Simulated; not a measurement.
input.yaml

```yaml
crystal:
  lattice:
    - [3.0906029216, -1.858806491, 0.0]
    - [3.0906029216, 1.858806491, 0.0]
    - [0.0, 0.0, 7.8003753841]
  atoms:
    - { symbol: Cl, position: [0.8627134636, 0.1372865364, 0.1133641751] }
    - { symbol: Cl, position: [0.6372865364, 0.3627134636, 0.6133641751] }
    - { symbol: Cl, position: [0.1372865364, 0.8627134636, 0.8866358249] }
    - { symbol: Cl, position: [0.3627134636, 0.6372865364, 0.3866358249] }
hamiltonian:
  xc: lda
  pseudopotentials:
    kind: paw
    paw:
      Cl: "pseudopotentials/Cl.paw"
basis:
  ecutwfc: 420
  fft_grid_basis: typed
kpoints:
  mp_grid: { grid: [9, 9, 4], shift: [0, 0, 0] }
magnetization:
  spin_polarized: false
scf:
  occupations: { method: fermi_dirac, width: 0.05 }
```

Output

```
Warning: the record states the generating functional pbe (its physics header spells it `PBE`), which answers neither for hamiltonian.xc's functional nor for the lda family's — results may be inconsistent (PPs are generated against a specific XC)
Engine: dft, aarch64-unknown-linux-gnu
Pseudopotentials: kind: paw
Pseudopotential: Cl, paw, valence charge 7, recommended cutoff 420 eV (normal) 
Functional definition: SPW92
  exchange = slater_x
  correlation = pw_c
Crystal: 4 atoms, lattice volume = 89.624 Å³
Basis set: ecut = 420 eV, 1755 PW (Γ)
Bands: 18, of which v1, the nominal top of the filled ones, is band 14 counted from 1 (13 counted from 0)
Symmetry: 8 space group operations
Space group: Cmce (ITA 64), of the structure as read, at distance tolerance 4.5e-5 Å
k-points: 75 of 324
Non-local potential: Cl, projectors of the file, l = 0: 2, l = 1: 2, l = 2: 2
PAW form: soft (Blöchl's): semilocal exchange-correlation on the pseudo side does not see the compensation charge
PAW frozen core: Cl, regenerated for the run's functional, and the local potential with it (the file was generated under x = pbe(κ = 0.804, μ = 0.2195149727645171), c = pbe(β = 0.06672455060314922))
PAW one-centre angular grid: Cl, 110 points (default); XC on 64 Gauss nodes
Initial density: superposition of atomic densities (neutral atoms: chi_scale 0, normalization atom), corrected by the library's trained network
Initial wavefunctions: pseudopotential atomic-orbital guess
Functional: x = slater, c = lda
SCF iter   1: F=—  HF=-4176.246605 eV  |F-HF|=—  |Δ(HF+E_count)|=         —  Δρ=7.05e-3  dr2=2.88e-2  ethr=1.77e-3  ⟨swp⟩=5.8  Hψ=7268  notcnv=0
SCF iter   2: F=—  HF=-4176.240873 eV  |F-HF|=—  |Δ(HF+E_count)|=   5.73e-3  Δρ=3.87e-3  dr2=8.87e-3  ethr=1.03e-4  ⟨swp⟩=1.1  Hψ=1959  notcnv=0
SCF iter   3: F=—  HF=-4176.238633 eV  |F-HF|=—  |Δ(HF+E_count)|=   2.24e-3  Δρ=3.67e-4  dr2=1.26e-4  ethr=3.17e-5  ⟨swp⟩=2.0  Hψ=2402  notcnv=0
SCF iter   4: F=—  HF=-4176.238640 eV  |F-HF|=—  |Δ(HF+E_count)|=   6.56e-6  Δρ=1.11e-4  dr2=8.90e-6  ethr=4.51e-7  ⟨swp⟩=2.6  Hψ=2481  notcnv=0
SCF iter   5: F=—  HF=-4176.238640 eV  |F-HF|=—  |Δ(HF+E_count)|=   1.14e-7  Δρ=2.05e-5  dr2=2.06e-7  ethr=3.18e-8  ⟨swp⟩=2.1  Hψ=2358  notcnv=0
SCF iter   6: F=-4176.238640 eV  HF=-4176.238640 eV  |F-HF|=5.00e-10  |Δ(HF+E_count)|=   1.44e-7  Δρ=5.07e-6  dr2=1.82e-8  ethr=3.57e-10  ⟨swp⟩=2.0  Hψ=2700  notcnv=0
SCF 1 converged in 6 iterations: F = -4176.238640 eV  dr2 = 1.82e-8
SCF converged after 6 iterations
Free energy (F): -4176.238640 eV
Harris-Foulkes:  -4176.238640 eV  (|F-HF|=5.00e-10)
Internal energy: -4176.238640 eV  (E = F + TS)
E sigma→0 (E₀):  -4176.238640 eV
Fermi energy:    3.800033 eV
--- Per-component energies (eV) ---
  E_band       = -93.169988
  E_kinetic    = 639.497384
  E_local      = -903.525209  (includes V_loc(G=0)·N_el)
  E_nonlocal   = 121.790839
  E_hartree    = 260.895124
  E_xc         = -420.758168
  E_vxc        = -481.895110  (∫ρ·V_xc dr)
  E_paw        = -2499.060036  (= ΣΔE_a)
  E_vpaw       = 9.172548  (= ΣTr[D̂ρ^β])
  E_aug_tail   = 0.000409  (compensation charges beyond the density's cutoff)
  E_ewald      = -1375.840950
  E_core_change = 0.761967  (= ΣΔE_core)
  E_smearing   = -0.000000  (= −TS)
  E_closure    = -0.000000  (closes the sum)
  Σ components = -4176.238640   (vs F -4176.238640, Δ=0.00e0)
```

The run behind this (4 atoms in its input) took 2 s (wall time) on 2 threads (processor not recorded). The program was a development build.
